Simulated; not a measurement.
Method: DFT PBE, scalar-relativistic, plane waves, PAW. Settings: cutoff 420 eV, Γ-centred meshes spaced at most about 0.3 Å⁻¹, and about 0.25 Å⁻¹ or finer for metals (2π included), Gaussian smearing. No spin polarisation.

These are static total energies at zero pressure.

Two forms of Bi₂Pd₃Br were relaxed alike.

A. Space group P6/mmm (No. 191), hexagonal, a = 5.928 Å, c = 4.609 Å. Bi has 6 Pd at 2.87 Å and 3 Bi at 3.42 Å; Pd has 4 Bi at 2.87 Å, 4 Pd at 2.96 Å and 2 Br at 2.96 Å; around Br lie 6 Pd at 2.96 Å.

B. Space group P4/mmm (No. 123), tetragonal, a = 3.692 Å, c = 10.692 Å. Bi has 4 Pd at 2.86 Å, 4 Pd at 3.11 Å, 1 Bi at 3.38 Å and 4 Bi at 3.69 Å; around Pd on a site of symmetry 4/mmm lie 2 Pd at 2.85 Å, 8 Bi at 3.11 Å and 4 Pd at 3.69 Å; Pd on a site of symmetry 4mm is surrounded by 1 Br at 2.49 Å, 1 Pd at 2.85 Å and 4 Bi at 2.86 Å; around Br lie 2 Pd at 2.49 Å.

Task: Which form is favoured at zero pressure, and by what margin per atom?

Result: B is lower, by 38 meV/atom. A has space group P6/mmm (No. 191), 23.4 Å³/atom and no gap on its mesh; B has space group P4/mmm (No. 123), 24.3 Å³/atom and no gap. Counting Bi or Pd atoms around Br (for each partner element, those within 1.25 times its shortest distance or 1.15 times the sum of covalent radii, where it is the nearest in units of that sum or under 1.3), A has Br 6 and B has Br 2. The lower one is the more open, so pressure narrows the difference. Both come from invented guesses. The lowest form computed isn't among them: it has space group Cm (No. 8), 23.5 Å³/atom and lies 40 meV/atom below the best shown.

Spin–orbit coupling, which can matter for Bi, is left out. A magnetic state wasn't ruled out in cells without spin, among them P6/mmm, P4/mmm. Cells relaxed within their symmetry can be saddle points. Some types were kept out of the candidates beforehand, so the set may lack a known form.
